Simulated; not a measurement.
Input

```yaml
crystal:
  lattice:
    - [3.3471163503, 0.0, 0.0]
    - [-1.6735581752, 2.8986877888, 0.0]
    - [0.0, 0.0, 5.243782442]
  atoms:
    - { symbol: Sc, position: [0.3333333333, 0.6666666667, 0.25] }
    - { symbol: Sc, position: [0.6666666667, 0.3333333333, 0.75] }
hamiltonian:
  xc: revpbe
  pseudopotentials:
    kind: paw_fr
    paw:
      Sc: "pseudopotentials/Sc.paw"
basis:
  ecutwfc: 420
  fft_grid_basis: typed
kpoints:
  mp_grid: { grid: [11, 11, 6], shift: [0, 0, 0] }
magnetization:
  noncollinear: true
  spin_orbit: true
scf:
  occupations: { method: fermi_dirac, width: 0.1 }
```

Terminal output

```
Engine: dft, aarch64-unknown-linux-gnu
Pseudopotentials: kind: paw_fr
Pseudopotential: Sc, paw_fr, valence charge 11, recommended cutoff 420 eV (normal) 
Functional definition: revPBE
  parameter kappa = 1.245
  parameter beta = 0.06672455060314922
  exchange = pbe_x(kappa = kappa, mu = beta*pi^2/3)
  correlation = pbe_c(beta = beta)
non-collinear run that drives no moment, with spin-orbit: no starting moment large enough to seed its density (crystal.atoms[].spin), no starting occupations that ask for one, no magnetisation constraint and no magnetic field, so the semilocal B_xc is pinned to zero
Crystal: 2 atoms, lattice volume = 50.876 Å³
Basis set: ecut = 420 eV, 977 PW (Γ)
Bands: 30, of which v1, the nominal top of the filled ones, is band 22 counted from 1 (21 counted from 0)
Symmetry: 24 space group operations + 24 with time reversal
Magnetic group: BNS 194.264 (UNI 1494), of the structure as read, at distance tolerance 3.7e-5 Å
k-points: 64 of 726
Projection manifold: j_resolved (fully-relativistic pseudo-atomic orbitals)
Non-local potential: Sc, projectors of the file, l = 0: 3, l = 1: 4, l = 2: 6, l = 3: 2
PAW form: soft (Blöchl's): semilocal exchange-correlation on the pseudo side does not see the compensation charge
PAW frozen core: Sc, regenerated for the run's functional, and the local potential with it (the file was generated under x = pbe(κ = 0.804, μ = 0.2195149727645171), c = pbe(β = 0.06672455060314922))
PAW one-centre angular grid: Sc, 590 points (default); XC on 181 of its mesh's 2593 points in the sphere
Initial density: superposition of atomic densities (chi_scale 0.1, normalization cell)
Initial wavefunctions: pseudopotential atomic-orbital guess
Functional: x = revpbe(κ = 1.245, μ = 0.2195149727645171), c = pbe(β = 0.06672455060314922)
SCF iter   1: F=—  HF=-4278.097237 eV  |F-HF|=—  |Δ(HF+E_count)|=         —  Δρ=2.19e-2  dr2=3.46e-1  dr2_m=0.00e0 (ungated)  ethr=3.10e-3  |M|=0.00e0 ∫|m|=0.00e0 μB  |m|>n=0.0e0 m-floor=0.0e0 τ_xc=0.0e0  β_m=0.30  ⟨swp⟩=4.9  Hψ=4867  notcnv=0
SCF iter   2: F=—  HF=-4278.042836 eV  |F-HF|=—  |Δ(HF+E_count)|=   5.44e-2  Δρ=1.55e-2  dr2=1.77e-1  dr2_m=0.00e0 (ungated)  ethr=1.57e-3  |M|=0.00e0 ∫|m|=0.00e0 μB  |m|>n=0.0e0 m-floor=0.0e0 τ_xc=0.0e0  β_m=0.63  ⟨swp⟩=2.0  Hψ=1404  notcnv=0
SCF iter   3: F=—  HF=-4278.002471 eV  |F-HF|=—  |Δ(HF+E_count)|=   4.04e-2  Δρ=2.13e-3  dr2=1.56e-3  dr2_m=0.00e0 (ungated)  ethr=8.06e-4  |M|=0.00e0 ∫|m|=0.00e0 μB  |m|>n=0.0e0 m-floor=0.0e0 τ_xc=0.0e0  β_m=0.74  ⟨swp⟩=3.0  Hψ=1808  notcnv=0
SCF iter   4: F=—  HF=-4278.003419 eV  |F-HF|=—  |Δ(HF+E_count)|=   9.49e-4  Δρ=2.96e-4  dr2=4.37e-5  dr2_m=0.00e0 (ungated)  ethr=7.10e-6  |M|=0.00e0 ∫|m|=0.00e0 μB  |m|>n=0.0e0 m-floor=0.0e0 τ_xc=0.0e0  β_m=0.78  ⟨swp⟩=3.1  Hψ=1890  notcnv=0
SCF iter   5: F=—  HF=-4278.003438 eV  |F-HF|=—  |Δ(HF+E_count)|=   1.92e-5  Δρ=4.85e-5  dr2=1.15e-6  dr2_m=0.00e0 (ungated)  ethr=1.98e-7  |M|=0.00e0 ∫|m|=0.00e0 μB  |m|>n=0.0e0 m-floor=0.0e0 τ_xc=0.0e0  β_m=0.79  ⟨swp⟩=3.0  Hψ=1725  notcnv=0
SCF iter   6: F=-4278.003438 eV  HF=-4278.003438 eV  |F-HF|=1.57e-9  |Δ(HF+E_count)|=   6.98e-8  Δρ=5.25e-6  dr2=9.00e-9  dr2_m=0.00e0 (ungated)  ethr=4.55e-10  |M|=0.00e0 ∫|m|=0.00e0 μB  |m|>n=0.0e0 m-floor=0.0e0 τ_xc=0.0e0  ⟨swp⟩=2.5  Hψ=2007  notcnv=0
SCF 1 converged in 6 iterations: F = -4278.003438 eV  dr2 = 9.00e-9
SCF converged after 6 iterations
Magnetization: |M| = 0.0000 μB,  M = (+0.0000, +0.0000, +0.0000) μB
Absolute magnetization: 0.0000 μB (∫|m|)
  site 0: m = (+0.0000, +0.0000, +0.0000) μB, |m| = 0.0000 μB  (R = 1.34 Å)
  site 1: m = (+0.0000, +0.0000, +0.0000) μB, |m| = 0.0000 μB  (R = 1.34 Å)
Free energy (F): -4278.003438 eV
Harris-Foulkes:  -4278.003438 eV  (|F-HF|=1.57e-9)
Internal energy: -4277.874280 eV  (E = F + TS)
E sigma→0 (E₀):  -4277.938859 eV
Entropy (-TS):   -0.129158 eV (-64.579 meV/atom)
Fermi energy:    8.985371 eV
--- Per-component energies (eV) ---
  E_band       = -345.760393
  E_kinetic    = 519.764088
  E_local      = -1711.481859  (includes V_loc(G=0)·N_el)
  E_nonlocal   = 164.715215
  E_hartree    = 584.740831
  E_xc         = -208.233070
  E_vxc        = -257.080573  (∫ρ·V_xc dr)
  E_paw        = -1916.673819  (= ΣΔE_a)
  E_vpaw       = -231.155543  (= ΣTr[D̂ρ^β])
  E_aug_tail   = 0.000021  (compensation charges beyond the density's cutoff)
  E_ewald      = -1710.629926
  E_core_change = -0.075762  (= ΣΔE_core)
  E_smearing   = -0.129158  (= −TS)
  E_closure    = -0.000000  (closes the sum)
  Σ components = -4278.003438   (vs F -4278.003438, Δ=0.00e0)
```

Time and hardware: a run of the calculation behind this (2 atoms in its input) took 5.1 s on 4 threads (processor not recorded). The program was a development build.
